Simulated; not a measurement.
Crystal: TePt.

```
Te Pt
1.0
     0.00000    2.87303    2.87303
     2.87303    0.00000    2.87303
     2.87303    2.87303    0.00000
Te Pt
1 1
Cartesian
  4.3095 4.3095 4.3095
  0.0000 0.0000 0.0000
```

The cell was built by a generator and needn't be a form met in nature.

- Program: an electronic-structure code
- Task: relaxation of cell and atoms
- Functional: B3LYP
- Potentials or basis: built-in PAW
- Cutoff: 420 eV (not typed: the program's choice for these potentials)
- k mesh: 4 × 4 × 4
- Occupations: fermi-dirac, width 0.05 eV
- Spin: no spin polarisation

At the start: volume 23.71 Å³/atom.

Q: Where does the relaxation end?

A: It ends after 5 steps and the volume is 27.92 Å³/atom (+17.7 %); space group F-43m (No. 216, to 0.05 Å).

The path:
| step | energy change (eV) | largest force (eV/Å) | volume (Å³) |
| --- | --- | --- | --- |
| 1 | 0.0000 | 0.0000 | 47.43 |
| 2 | -0.4532 | 0.0000 | 54.71 |
| 3 | -0.4589 | 0.0000 | 55.54 |
| 4 | -0.4593 | 0.0000 | 55.85 |
| 5 | -0.4616 | 0.0000 | 55.85 |

Final structure:
```xyz
2
Lattice="0.0000 3.0338 3.0338 3.0338 0.0000 3.0338 3.0338 3.0338 0.0000" Properties=species:S:1:pos:R:3 pbc="T T T"
Te    4.5507    4.5507    4.5507
Pt    0.0000    0.0000    0.0000
```

Caveat: the k mesh is coarse (spacing up to 0.47 Å⁻¹), so the values aren't converged, least of all with exact exchange; the volume moved by over 15 %; the plane-wave basis is chosen anew once the cell has moved, so the energies of steps on either side of that aren't comparable; the PAW data sets come from PBE, with cores solved anew for the run's functional, which leaves a small shift of forces and pressure.

Run time: the B3LYP cell relaxation behind this (2 atoms in its input) took 32 s on one NVIDIA H100 GPU, with 2 threads of AMD EPYC 7R13 (Zen 3). The host was shared, so the time is rough. The program was a development build.
